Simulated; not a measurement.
This guess for In3GaAs4 is about to be relaxed.

```
In Ga As
1.0
     4.21400    0.00000    0.00000
     0.00000    4.21400    0.00000
     0.00000    0.00000   11.92000
In Ga As
3 1 4
Direct
  0.50000 0.50000 0.25000
  0.50000 0.50000 0.75000
  0.00000 0.00000 0.50000
  0.00000 0.00000 0.00000
  0.50000 0.00000 0.12000
  0.00000 0.50000 0.88000
  0.00000 0.50000 0.37500
  0.50000 0.00000 0.62500
```

Theory: DFT PBE, scalar-relativistic, plane waves, PAW. Cutoff 420 eV, Gaussian smearing, Γ-centred meshes. Cell and atoms relax first on a coarse mesh, the cell is then made exact in the group found at 0.06 to 0.08 Å, and last on a converged mesh; the steps can't lower the symmetry of their start. No spin polarisation.

A guess keeps its type if space group and coordination stay and the shape of the cell changes little (axis ratios within about 15 %, angles within 6°); the volume may change.

Q: Does this structure survive the relaxation?

A: It keeps its type. The symmetry stays P-4m2 (No. 115). The volume per atom grows by 6.1 %, from 26.5 to 28.1 Å³. The shortest distance goes from 2.55 Å (Ga–As) to 2.54 Å (Ga–As). The ratio c/a of the conventional cell changes by a factor of 1.00. Counting neighbours within 15 % of an atom's shortest distance, the start has As 4, Ga 4, In 4 and the end As 4, Ga 4, In 4.

The last run used an 8×8×4 mesh (in the run's order of axes) for its 8-atom cell and Gaussian smearing of 0.10 eV. Symmetry constrained the relaxation, so the result can be a saddle point.

Run times: of two of the runs behind this (PBE cell relaxation; inputs of 8 atoms), the shorter took 70 s of wall time and the longer 6.6 min, on one thread of Arm Neoverse V1. Launch command: `dft run input.yaml --threads 1 --pin off --max-ram 2560MiB --backend cpu --events-out ev --progress --plain --runs-dir out`. The hosts were shared with other jobs. The program was a development build.
